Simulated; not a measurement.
Write the native input for the program that does the following.

| Property | Result |
| --- | --- |
| Task | relaxation of cell and atoms |
| Functional | RPBE |
| Dispersion | D4 |
| Potentials or basis | built-in PAW |
| Cutoff | 420 eV (not typed: the program's choice for these potentials) |
| k mesh | 7 × 7 × 7 |
| Occupations | fermi-dirac, width 0.05 eV |
| Spin | no spin polarisation |

SnS:

```
CELL_PARAMETERS angstrom
3.66318 0.00000 0.00000
0.00000 3.66318 0.00000
0.00000 0.00000 3.66318
ATOMIC_POSITIONS crystal
Sn 0.00000 0.00000 0.00000
S 0.50000 0.50000 0.50000
```

The cell was built by a generator and needn't be a form met in nature.

The input as run:

input.yaml

```yaml
crystal:
  lattice:
    - [3.66317621, 0.0, 0.0]
    - [0.0, 3.66317621, 0.0]
    - [0.0, 0.0, 3.66317621]
  atoms:
    - { symbol: Sn, position: [0.0, 0.0, 0.0] }
    - { symbol: S, position: [0.5, 0.5, 0.5] }
hamiltonian:
  xc: rpbe
  pseudopotentials: { kind: paw }
  dispersion: d4
kpoints:
  mp_grid: { grid: [7, 7, 7] }
scf:
  occupations: { method: fermi_dirac, width: 0.05 }
output:
  forces: true
  stress: true
  eigenvalues: true
relax:
  f_tol: 0.01
  max_steps: 40
  cell: { stress_tol: 0.05 }
```

Potentials or basis: built-in PAW.

Command:

```sh
$ dft run input.yaml --threads 2 --pin off --max-ram 5632MiB --backend cpu --events-out ev --progress --plain --runs-dir out
```

It gave:

```json
{
 "Relaxed volume": "24.99 Å³/atom",
 "Relaxed cell": "a = 3.683 Å, b = 3.683 Å, c = 3.683 Å, α = 90.00°, β = 90.00°, γ = 90.00°",
 "Space group after relaxing (to 0.05 Å)": "Pm-3m (No. 221)",
 "Energy gained by relaxing": "23.8 meV/atom",
 "Ionic steps": "7",
 "Pressure after relaxing": "0.0 GPa",
 "Band gap on the k mesh": "none (metal or under the smearing width)"
}
```

Caveat: the plane-wave basis is chosen anew once the cell has moved, so the energies of steps on either side of that aren't comparable; pairwise dispersion overbinds metals, which lowers pressure and volume; the PAW data sets come from PBE, with cores solved anew for the run's functional, which leaves a small shift of forces and pressure.

Run time: 6.9 s on 2 threads of Arm Neoverse V1, with other jobs on the host, peak memory 0.3 GiB.
